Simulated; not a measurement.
All numbers below come from an electronic-structure code, DFT PBE, scalar-relativistic, plane waves, PAW. Settings: cutoff 420 eV, Γ-centred meshes spaced at most about 0.3 Å⁻¹ (2π included), Gaussian smearing. No spin polarisation.

These are static total energies at zero pressure.

Two relaxed structures of Be3CdO4:

A.

```cif
data_structure
_symmetry_space_group_name_H-M 'Pmn2_1'
_symmetry_Int_Tables_number 31
_cell_length_a 5.9636
_cell_length_b 5.0867
_cell_length_c 4.7215
_cell_angle_alpha 90.000
_cell_angle_beta 90.000
_cell_angle_gamma 90.000
_cell_volume 143.23
loop_
_atom_site_label
_atom_site_type_symbol
_atom_site_symmetry_multiplicity
_atom_site_Wyckoff_symbol
_atom_site_fract_x
_atom_site_fract_y
_atom_site_fract_z
_atom_site_occupancy
Be1 Be 4 b 0.25614 0.65071 0.50407 1
Be2 Be 2 a 0.00000 0.20669 0.50211 1
Cd1 Cd 2 a 0.50000 0.15604 0.49991 1
O1 O 4 b 0.20747 0.36675 0.35072 1
O2 O 2 a 0.50000 0.75187 0.35371 1
O3 O 2 a 0.00000 0.85973 0.45970 1
```

B.

```cif
data_structure
_symmetry_space_group_name_H-M 'Ama2'
_symmetry_Int_Tables_number 40
_cell_length_a 8.6572
_cell_length_b 7.9138
_cell_length_c 4.5237
_cell_angle_alpha 90.000
_cell_angle_beta 90.000
_cell_angle_gamma 90.000
_cell_volume 309.93
loop_
_atom_site_label
_atom_site_type_symbol
_atom_site_symmetry_multiplicity
_atom_site_Wyckoff_symbol
_atom_site_fract_x
_atom_site_fract_y
_atom_site_fract_z
_atom_site_occupancy
Be1 Be 4 a 0.50000 0.00000 0.97239 1
Be2 Be 8 c 0.57177 0.16657 0.50439 1
Cd1 Cd 4 b 0.75000 0.35232 0.98729 1
O1 O 8 c 0.54133 0.33426 0.30269 1
O2 O 4 a 0.50000 0.00000 0.31320 1
O3 O 4 b 0.75000 0.15021 0.61312 1
```

Task: Which would you expect to be lower, and how large is the difference?

Result: B is lower, by 26 meV/atom. A has Be and Cd ordered on wurtzite sites, space group Pmn2_1 (No. 31), 9.0 Å³/atom and a gap of 2.73 eV on its mesh; B has space group Ama2 (No. 40), 9.7 Å³/atom and a gap of 2.03 eV. Counting O atoms around Be and Cd (those within 1.25 times the shortest such distance or 1.15 times the sum of covalent radii; a plus sign parts nearer from farther groups; a slash parts the counts of unlike sites), A has Be 3+1/4, Cd 4+1 and B has Be 3/4, Cd 6. The lower one is the more open, so pressure narrows the difference. In A, Be on a site of symmetry 1 has 3 O at 1.64–1.70 Å and 1 O at 1.87 Å; Cd has 4 O at 2.17 Å and 1 O at 2.55 Å; O on a site of symmetry 1 has 3 Be at 1.64–1.65 Å and 1 Cd at 2.17 Å; 3 more sites not described. In B, Be on a site of symmetry 2 is surrounded by 3 O at 1.54–1.56 Å; Cd has 4 O at 2.31–2.43 Å and 2 O at 2.58 Å; around O on a site of symmetry 1 lie 3 Be at 1.56–1.67 Å and 1 Cd at 2.31 Å; 3 more sites not described. Origin: A, invented; B, invented, then shaken at random and relaxed again.

Kohn–Sham gaps at this level usually fall short of measured ones. Cells relaxed within their symmetry can be saddle points.
